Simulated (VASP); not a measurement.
# VN in VASP: relaxation of the atoms with LDA

Aim: the relaxation of the atoms of VN with LDA.

Everything below comes from runs of VASP 6.6.1. Logs are shortened: lines on timing, memory, paths and dates and some standing lists are left out, and cuts for length are marked.

## (1) The structure

The cell holds a slab with vacuum, 12 atoms: a = 2.861 Å, b = 2.861 Å, c = 24.117 Å, α = 90.00°, β = 90.00°, γ = 90.00°.

The cell was built by a generator and needn't be a form met in nature.

## (2) Relaxation of the atoms, LDA

INCAR reads:

```
SYSTEM = VN
PREC     = Accurate       ! precision mode
ENCUT    = 520            ! plane-wave cutoff, eV
EDIFF    = 1E-6           ! SCF threshold, eV
ISMEAR   = 1              ! smearing method
SIGMA    = 0.1            ! smearing width, eV
LREAL    = .False.        ! projectors in reciprocal space
LASPH    = .True.         ! aspherical terms in the spheres
NELM     = 120            ! most SCF steps
ALGO     = Fast           ! electronic algorithm
ISIF     = 2              ! what is computed and relaxed
LWAVE    = .False.        ! write WAVECAR
LCHARG   = .False.        ! write CHGCAR
LDIPOL   = .True.       
IDIPOL   = 3            
DIPOL    = 0.5 0.5 0.500
IBRION   = 2              ! ionic algorithm
NSW      = 90             ! ionic steps
EDIFFG   = -0.01          ! ionic threshold
KPAR     = 4
```

KPOINTS reads:

```
Automatic mesh
0
Gamma
  13 13 1
  0 0 0
```

POSCAR reads:

```
VN
1.0
    2.8614914700      0.0000000000      0.0000000000
    0.0000000000      2.8614914700      0.0000000000
    0.0000000000      0.0000000000     24.1169000000
V N
6 6
Direct
    0.0000000000      0.0000000000      0.2902528900
    0.5000000000      0.5000000000      0.3741517400
    0.0000000000      0.0000000000      0.4580505800
    0.5000000000      0.5000000000      0.5419494200
    0.0000000000      0.0000000000      0.6258482600
    0.5000000000      0.5000000000      0.7097471100
    0.5000000000      0.5000000000      0.2902528900
    0.0000000000      0.0000000000      0.3741517400
    0.5000000000      0.5000000000      0.4580505800
    0.0000000000      0.0000000000      0.5419494200
    0.5000000000      0.5000000000      0.6258482600
    0.0000000000      0.0000000000      0.7097471100
```

Potentials or basis: VASP PAW LDA potentials, release 64 (V_sv, N).

On the command line:

```
> cat potpaw_LDA.64/V_sv/POTCAR potpaw_LDA.64/N/POTCAR > POTCAR
> mpirun -np 4 vasp_std > vasp.out
```

OUTCAR:

```text
SYSTEM = VN
   PREC = Accurate
   ENCUT = 520
   EDIFF = 1E-6
   ISMEAR = 1
   LREAL = .False.
   LASPH = .True.
   NELM = 120
   ISIF = 2
   IBRION = 2
   NSW = 90
   EDIFFG = -0.01

 ion  position               nearest neighbor table
   1  0.000  0.000  0.290-   7 2.02   7 2.02   7 2.02   7 2.02   8 2.02   2 2.86   2 2.86   2 2.86
                             2 2.86
   2  0.500  0.500  0.374-   9 2.02   8 2.02   8 2.02   8 2.02   8 2.02   7 2.02   3 2.86   3 2.86
                             3 2.86   3 2.86   1 2.86   1 2.86   1 2.86   1 2.86
   3  0.000  0.000  0.458-   8 2.02  10 2.02   9 2.02   9 2.02   9 2.02   9 2.02   2 2.86   2 2.86
                             2 2.86   2 2.86   4 2.86   4 2.86   4 2.86   4 2.86
   4  0.500  0.500  0.542-  11 2.02   9 2.02  10 2.02  10 2.02  10 2.02  10 2.02   5 2.86   5 2.86
                             5 2.86   5 2.86   3 2.86   3 2.86   3 2.86   3 2.86
   5  0.000  0.000  0.626-  10 2.02  11 2.02  11 2.02  11 2.02  11 2.02  12 2.02   4 2.86   4 2.86
                             4 2.86   4 2.86   6 2.86   6 2.86   6 2.86   6 2.86
   6  0.500  0.500  0.710-  12 2.02  12 2.02  12 2.02  12 2.02  11 2.02   5 2.86   5 2.86   5 2.86
                             5 2.86
   7  0.500  0.500  0.290-   1 2.02   1 2.02   1 2.02   1 2.02   2 2.02
   8  0.000  0.000  0.374-   3 2.02   2 2.02   2 2.02   2 2.02   2 2.02   1 2.02
   9  0.500  0.500  0.458-   2 2.02   4 2.02   3 2.02   3 2.02   3 2.02   3 2.02
  10  0.000  0.000  0.542-   5 2.02   3 2.02   4 2.02   4 2.02   4 2.02   4 2.02
  11  0.500  0.500  0.626-   4 2.02   5 2.02   5 2.02   5 2.02   5 2.02   6 2.02
  12  0.000  0.000  0.710-   6 2.02   6 2.02   6 2.02   6 2.02   5 2.02

  LATTYP: Found a simple tetragonal cell.
 ALAT       =     2.8614914700
 C/A-ratio  =     8.4280873289

  Lattice vectors:

 A1 = (   2.8614914700,   0.0000000000,   0.0000000000)
 A2 = (   0.0000000000,   2.8614914700,   0.0000000000)
 A3 = (   0.0000000000,   0.0000000000,  24.1169000000)

Analysis of symmetry for initial positions (statically):
=====================================================================
 Subroutine PRICEL returns:
 Original cell was already a primitive cell.

 Routine SETGRP: Setting up the symmetry group for a
 simple tetragonal supercell.

 Subroutine GETGRP returns: Found 16 space group operations
 (whereof  8 operations were pure point group operations)
 out of a pool of 16 trial point group operations.

The static configuration has the point symmetry C_4v.
 The point group associated with its full space group is D_4h.
[... 189 lines left out ...]

  FORCE on cell =-STRESS in cart. coord.  units (eV):
  Direction    XX          YY          ZZ          XY          YZ          ZX
  --------------------------------------------------------------------------------------
  -------------------------------------------------------------------------------------
  Total       -6.4482823     -6.4482823     -3.6915380      0.0000000      0.0000000      0.0000000
  in kB      -52.3176501    -52.3176501    -29.9510139      0.0000000      0.0000000      0.0000000
  external PRESSURE =     -44.8621047 kB  Pullay stress =       0.0000000 kB
[... 119 lines left out ...]
  FREE ENERGIE OF THE ION-ELECTRON SYSTEM (eV)
  ---------------------------------------------------
  free  energy   TOTEN  =      -127.9282622820 eV

  energy  without entropy=     -127.9255315971  energy(sigma->0) =     -127.92735205

[... ionic steps 4 to 15 ...]

--------------------------------------- Ionic step       16  -------------------------------------------

 number of electron     107.9999958 magnetization

------------------------ aborting loop because EDIFF is reached ----------------------------------------
[... 41 lines left out ...]
--------------------------------------- Ionic step       17  -------------------------------------------

 number of electron     107.9999958 magnetization

 dipolmoment           0.000000      0.000000     -0.000000 electrons x Angstroem

------------------------ aborting loop because EDIFF is reached ----------------------------------------

  FORCE on cell =-STRESS in cart. coord.  units (eV):
  Direction    XX          YY          ZZ          XY          YZ          ZX
  --------------------------------------------------------------------------------------
  -------------------------------------------------------------------------------------
  Total       -8.7791270     -8.7791270     -0.1199760      0.0000000      0.0000000      0.0000000
  in kB      -71.2287820    -71.2287820     -0.9734165      0.0000000      0.0000000      0.0000000
  external PRESSURE =     -47.8103268 kB  Pullay stress =       0.0000000 kB
[... 33 lines left out ...]
--------------------------------------- Ionic step       18  -------------------------------------------

 number of electron     107.9999958 magnetization

 dipolmoment           0.000000      0.000000      0.000000 electrons x Angstroem

 Free energy of the ion-electron system (eV)
  ---------------------------------------------------
  ext. energy  EPLUGINS =         0.00000000
  ---------------------------------------------------
  free energy    TOTEN  =      -128.04387654 eV

  energy without entropy =     -128.03945710  energy(sigma->0) =     -128.04240339

 E-fermi :   4.1755     XC(G=0):  -7.9806

 val. band max:        4.1636120184   @ k =   0.2308   0.0769   0.0000
 cond. band min:       4.1907988239   @ k =   0.3846   0.0769   0.0000
 fundamental gap:      0.0271868055
 Fermi energy:         4.1754671413

 k-point     1 :       0.0000    0.0000    0.0000
  band No.  band energies     occupation
      1     -60.4280      2.00000
      2     -60.3307      2.00000
      3     -60.3028      2.00000
      4     -60.2973      2.00000
      5     -60.1883      2.00000
      6     -60.1875      2.00000
[... 1597 lines left out ...]
     63       5.5922     -0.00000
     64       5.6376     -0.00000

 [... further k-points ...]

------------------------ aborting loop because EDIFF is reached ----------------------------------------

 vacuum level on the upper side and lower side of the slab       (xc-potential included)        -0.157        -0.157

  FORCE on cell =-STRESS in cart. coord.  units (eV):
  Direction    XX          YY          ZZ          XY          YZ          ZX
  --------------------------------------------------------------------------------------
  -------------------------------------------------------------------------------------
  Total       -8.7918818     -8.7918818     -0.0941956      0.0000000     -0.0000000     -0.0000000
  in kB      -71.3322674    -71.3322674     -0.7642492      0.0000000     -0.0000000     -0.0000000
  external PRESSURE =     -47.8095947 kB  Pullay stress =       0.0000000 kB
[... 27 lines left out ...]
  FREE ENERGIE OF THE ION-ELECTRON SYSTEM (eV)
  ---------------------------------------------------
  free  energy   TOTEN  =      -128.0438765400 eV

  energy  without entropy=     -128.0394571008  energy(sigma->0) =     -128.04240339

 reached required accuracy - stopping structural energy minimisation

 vacuum level on the upper side and lower side of the slab         8.236         8.236
```

OSZICAR:

```text
N       E                     dE             d eps       ncg     rms          rms(c)
DAV:   1     0.168514869735E+04    0.16851E+04   -0.65533E+04  3840   0.176E+03
DAV:   2     0.384776460214E+02   -0.16467E+04   -0.16090E+04  3784   0.570E+02
DAV:   3    -0.152176816777E+03   -0.19065E+03   -0.18763E+03  4888   0.182E+02
[... 240 lines left out ...]
RMM:   3    -0.128043894959E+03   -0.36866E-06   -0.38593E-04  3654   0.122E-01    0.545E-02
RMM:   4    -0.128043891158E+03    0.38014E-05   -0.12581E-04  4229   0.562E-02    0.342E-02
RMM:   5    -0.128043878450E+03    0.12708E-04   -0.40219E-05  3723   0.323E-02    0.199E-02
RMM:   6    -0.128043876970E+03    0.14796E-05   -0.22925E-05  3699   0.213E-02    0.779E-03
RMM:   7    -0.128043876540E+03    0.43004E-06   -0.40628E-06  2526   0.926E-03
  18 F= -.12804388E+03 E0= -.12804240E+03  d E =-.551400E-04
```

Wall time 15 min (4 MPI ranks of Intel Xeon Platinum 8488C (Sapphire Rapids), shared host); peak memory 0.41 GiB.

Results:

```yaml
Free_energy: -128.0439 eV
Energy_gained_by_relaxing: 58.0 meV/atom
Ionic_steps: 18
Largest_force_after_relaxing: 0.004 eV/Å
Band_gap_on_the_k_mesh: none (metal or under the smearing width)
```

Forces in eV/Å, atoms in the order of the input:
```
V    0.000  0.000  0.001
V    0.000  0.000 -0.004
V    0.000  0.000  0.004
V    0.000  0.000 -0.004
V    0.000  0.000  0.004
V    0.000  0.000 -0.001
N    0.000  0.000  0.002
N    0.000  0.000 -0.004
N    0.000  0.000 -0.002
N    0.000  0.000  0.002
N    0.000  0.000  0.004
N    0.000  0.000 -0.002
```

The path:
| step | energy change (eV) | largest force (eV/Å) | pressure (GPa) |
| --- | --- | --- | --- |
| 1 | 0.0000 | 2.6672 | -4.49 |
| 2 | -0.5773 | 1.0076 | -3.18 |
| 3 | -0.5808 | 0.8115 | -3.34 |
| 4 | -0.6535 | 0.3097 | -3.81 |
| 5 | -0.6730 | 0.2935 | -4.18 |
| 6 | -0.6895 | 0.1052 | -4.19 |
| 7 | -0.6920 | 0.1014 | -4.18 |
| 8 | -0.6920 | 0.1020 | -4.18 |
| 9 | -0.6936 | 0.0549 | -4.21 |
| 10 | -0.6939 | 0.0589 | -4.23 |
| 11 | -0.6950 | 0.0618 | -4.38 |
| 12 | -0.6952 | 0.0642 | -4.45 |
| 13 | -0.6960 | 0.0435 | -4.57 |
| 14 | -0.6961 | 0.0421 | -4.63 |
| 15 | -0.6961 | 0.0423 | -4.65 |
| 16 | -0.6964 | 0.0231 | -4.79 |
| 17 | -0.6964 | 0.0204 | -4.78 |
| 18 | -0.6964 | 0.0044 | -4.78 |

Final structure:
```
CELL_PARAMETERS angstrom
2.86149 0.00000 0.00000
0.00000 2.86149 0.00000
0.00000 0.00000 24.11690
ATOMIC_POSITIONS crystal
V 0.00000 0.00000 0.29509
V 0.50000 0.50000 0.37096
V 0.00000 0.00000 0.46133
V 0.50000 0.50000 0.53867
V 0.00000 0.00000 0.62904
V 0.50000 0.50000 0.70491
N 0.50000 0.50000 0.28439
N 0.00000 0.00000 0.37390
N 0.50000 0.50000 0.45616
N 0.00000 0.00000 0.54384
N 0.50000 0.50000 0.62610
N 0.00000 0.00000 0.71561
```

Caveat: the run has no spin polarisation.
